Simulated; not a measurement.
TaF3: relaxation step by step

Recipe of this trial structure of TaF3: random cell by space group and Wyckoff sites (P4/mmm, No. 123). Lengths were set from tabulated atomic sizes, so they are only a guess.

```
Ta F
1.0
     3.46707    0.00000    0.00000
     0.00000    3.46707    0.00000
     0.00000    0.00000    4.81371
Ta F
1 3
Direct
  0.50000 0.50000 0.50000
  0.00000 0.00000 0.50000
  0.50000 0.50000 0.18661
  0.50000 0.50000 0.81339
```

These are results of DFT PBE, scalar-relativistic, plane waves, PAW, not measurements. Cutoff 420 eV, Gaussian smearing, Γ-centred meshes. Cell and atoms relax first on a coarse mesh and then on a finer one. In between, the cell is made exact in the group found at 0.06 Å. In metals the finer mesh still leaves noise of several meV/atom or more. The steps can't lower the symmetry of their start. No spin polarisation in the relaxation; trial moments died out in a coarse test.

Steps on the 6×6×4 mesh (4 atoms, 19 steps). The free energy counts from the last step; the plane-wave basis is renewed at times, which shifts energy and pressure.

```tsv
step	ΔF (meV/atom)	V (Å³/atom)	P (GPa)	largest force component (eV/Å)
1	2623.7	14.47	103.72	27.118
2	1065.2	15.14	45.15	2.091
3	588.7	15.74	25.75	1.935
4	311.9	16.10	10.99	0.208
5	194.3	16.46	1.94	0.106
6	172.6	16.22	0.37	0.135
7	171.3	16.24	-0.05	0.017
8	68.3	16.24	6.31	0.016
9	29.3	17.06	1.87	0.198
10	20.9	17.69	0.60	0.020
11	21.7	18.00	-0.18	0.046
12	21.6	17.98	0.09	0.021
13	5.6	17.98	0.78	0.030
14	4.0	18.34	0.22	0.027
15	4.3	18.67	0.12	0.021
16	1.1	18.67	0.24	0.023
17	1.2	18.89	0.02	0.024
18	1.7	19.09	0.05	0.013
19	0.0	19.09	0.11	0.015
```

The relaxed structure, after a last relaxation on the converged mesh:

```xyz
4
Lattice="3.3476 0.0000 0.0000 0.0000 3.3476 0.0000 0.0000 0.0000 7.0492" Properties=species:S:1:pos:R:3 pbc="T T T"
Ta    1.6738    1.6738    3.5246
F     0.0000    0.0000    3.5246
F     1.6738    1.6738    1.6584
F     1.6738    1.6738    5.3909
```

The symmetry stays P4/mmm (No. 123). The volume per atom grows by 36.5 %, from 14.5 to 19.7 Å³. The shortest distance goes from 1.51 Å (Ta–F) to 1.87 Å (Ta–F). The ratio c/a of the conventional cell changes by a factor of 1.52. The energy falls by about 2.6 eV/atom (the start's value is from the coarse mesh). Ta has 2 F at 1.87 Å and 4 F at 2.37 Å; F on a site of symmetry 4/mmm is surrounded by 4 Ta at 2.37 Å; around F on a site of symmetry 4mm lies 1 Ta at 1.87 Å.

```json
{"Volume per atom": "19.7 Å³", "Density": "5.0 g/cm³", "Formation energy": "−2.18 eV/atom", "Gap on the 14×14×8 mesh of the 4-atom cell": "0 eV (a metal)"}
```

Energies over the elements count from the elements' standard structures at the same level (F₂ as a molecule), with no fitted energy shifts.

The last run used Gaussian smearing of 0.10 eV. Weakly bound directions are ill-defined at this level, which has no dispersion term. Spin–orbit coupling, which can matter for Ta, is left out. Symmetry constrained the relaxation, so the result can be a saddle point. In all, the 3 runs took 2.1 min on 1 thread of Intel(R) Xeon(R) 6975P-C (Granite Rapids), with other jobs on the host. Another cell of TaF3 relaxed alike but with spin, in R-3m, lies 244 meV/atom lower, so this cell isn't the stable form at this level.
